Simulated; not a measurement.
# CrB-type EuSi

Computed with an electronic-structure code (plane waves, PAW, 420 eV cutoff): PBE+U (U_eff = 6 eV on Eu 4f), scalar-relativistic, collinear spin, 8×8×8 k-mesh, Gaussian smearing of 0.05 eV; PAW files: the program's generated set soft_2.

```
Eu Si
1.0
     2.34213   -5.63508    0.00000
     2.34213    5.63508    0.00000
     0.00000    0.00000    3.97888
Eu Si
2 2
Direct
  0.85896 0.14104 0.25000
  0.14104 0.85896 0.75000
  0.56429 0.43571 0.25000
  0.43571 0.56429 0.75000
```

The cell came from substitution into a structure type; whether the compound takes it is for experiment to say.

Magnetic state: ferromagnetic, site spin moments Eu 6.94 μB.

The run above is the reference. The same cell was run again with other input settings; several of them aren't fit for production, so the rows show the settings' effect and aren't properties of the material.

| keys changed | outcome | ΔE (meV/atom) | P (GPa) | gap on the mesh (eV) | cell moment (μB) | largest force component (eV/Å) | SCF iterations | rough core-seconds | new warnings |
| --- | --- | --- | --- | --- | --- | --- | --- | --- | --- |
| none (reference) | converged | 0.0 | 0.0 | metal | 14.37 | 0.010 | – | – | – |
| scf.occupations.width: 0.05 → null; scf.occupations.method: "gaussian" → "tetrahedron" | converged | -0.4 | 0.0 | metal | 14.36 | 0.014 | 17 | 140 | band table not solved further; tetrahedron derivatives may miss energy slope |

ΔE is the energy with the smearing extrapolated to zero. It is left out where the change alters the Hamiltonian or the spin treatment. The varied runs start from atomic densities (corrected by the program's trained start where that serves), with the default search for lower states unless a row changes it, while the reference went on from a saved state, so a magnet may end in another state whatever the setting.

(1) What happens with these changes: hamiltonian.xc: "pbe" → "lda"?

Answer:

(1) outcome converged, P (GPa) -3.9, gap on the mesh (eV) metal, cell moment (μB) 14.33, largest force component (eV/Å) 0.094, SCF iterations 14, rough core-seconds 140.

1 further run (cut off, refused for memory, with changed atoms or starts, or in doubt) is left out.

Of the reference: For elements this heavy, spin–orbit coupling would shift levels and gaps; it isn't included here. The run wasn't fully tested for a lower electronic state. Site moments are of spin, integrated over atomic spheres.

Hardware for the timed runs behind this: 2 threads of Arm Neoverse V1. The hosts were shared with other jobs. The program was a development build.
